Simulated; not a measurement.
# ZrS2: the band gap up the ladder of functionals

The task here is to estimate one member of a computed series from the others.

Program: an electronic-structure code. PAW datasets, plane waves. Simulation only: spin-unpolarised, and no claim that this is the phase found in nature.

## The structure to begin with

The cell was relaxed beforehand with r2SCAN.

The symmetry is Fm-3m (No. 225, cubic); conventional cell a = 6.257 Å, 20.41 Å³ an atom. Zr has 8 S at 2.71 Å; S has 4 Zr at 2.71 Å.

Coordinates:

```xyz
3
Lattice="0.0000 3.1284 3.1284 3.1284 0.0000 3.1284 3.1284 3.1284 0.0000" Properties=species:S:1:pos:R:3 pbc="T T T"
Zr    0.0000    0.0000    0.0000
S     1.5642    1.5642    1.5642
S     4.6925    4.6925    4.6925
```

Set-up of the first run:

input.yaml

```yaml
crystal:
  lattice:
    - [0.0, 3.1283643814, 3.1283643814]
    - [3.1283643814, 0.0, 3.1283643814]
    - [3.1283643814, 3.1283643814, 0.0]
  atoms:
    - { symbol: Zr, position: [0.0, 0.0, 0.0] }
    - { symbol: S, position: [0.25, 0.25, 0.25] }
    - { symbol: S, position: [0.75, 0.75, 0.75] }
kpoints:
  mp_grid: { grid: [8, 8, 8] }
  band_path:
    path:
      - [[0.0, 0.0, 0.0], [0.5, -5.527741099213e-17, 0.5], [0.625, 0.25, 0.625]]
      - [[0.375, 0.375, 0.75], [0.0, 0.0, 0.0], [0.5, 0.5, 0.5], [0.5, 0.25, 0.75], [0.5, -5.527741099213e-17, 0.5]]
    npoints: 10
hamiltonian:
  xc: pbe
scf:
  occupations: { method: fermi_dirac, width: 0.02 }
  n_extra_bands: 4
output:
  forces: true
  stress: true
  eigenvalues: true
  write_density: true
  write_potential: true
  elf: true
  volumetric_format: npy
```

Started as:

```bash
> dft run input.yaml --threads 2 --pin off --max-ram 2211MiB --backend cpu --events-out ev --progress --plain --runs-dir out
```

Among the steps run: PBE bands along the symmetry lines; r2SCAN at the same geometry; HSE06; Single point with PBE+SOC; Single point with PBE0; LDA at the same geometry; HSE06+SOC at the same geometry.

One table of the session follows, with a row left open; its other results are not shown here.

| level | gap (eV) |
| --- | --- |
| PBE | -0.14 |
| r2SCAN | ? |
| HSE06 | 0.59 |
| PBE+SOC | -0.14 |
| LDA | -0.16 |
| HSE06+SOC | 0.59 |

Q: Estimate the row for r2SCAN from the others.

**Answer.** gap (eV): 0.13. In the column «gap (eV)» it lies between PBE+SOC (-0.14) and HSE06 (0.59).

Meshes: PBE 8×8×8, r2SCAN 8×8×8, HSE06 6×6×6, PBE+SOC 8×8×8, LDA 8×8×8, HSE06+SOC 4×4×4

In words: PBE finds no gap, while r2SCAN, HSE06, HSE06+SOC open one of up to 0.59 eV: the level of theory decides whether this is called a metal.

Limits of these values: Warnings in the runs' records: stress exchange threshold loose, stress scf threshold loose, metallic semilocal start.

Run times: 7 timed runs behind this (inputs of 3 atoms) took 2.9 s to 6.6 min of wall time each (median 21 s), on 2 threads of AMD EPYC (Zen 3). Among them: LDA single point, 2.9 s; PBE band structure, 6.1 s; r2SCAN single point, 12 s; PBE0 single point, 5 min; HSE06 single point, 5.1 min. This isn't a like-for-like benchmark. The hosts were shared, so the times are rough. The program was a development build.
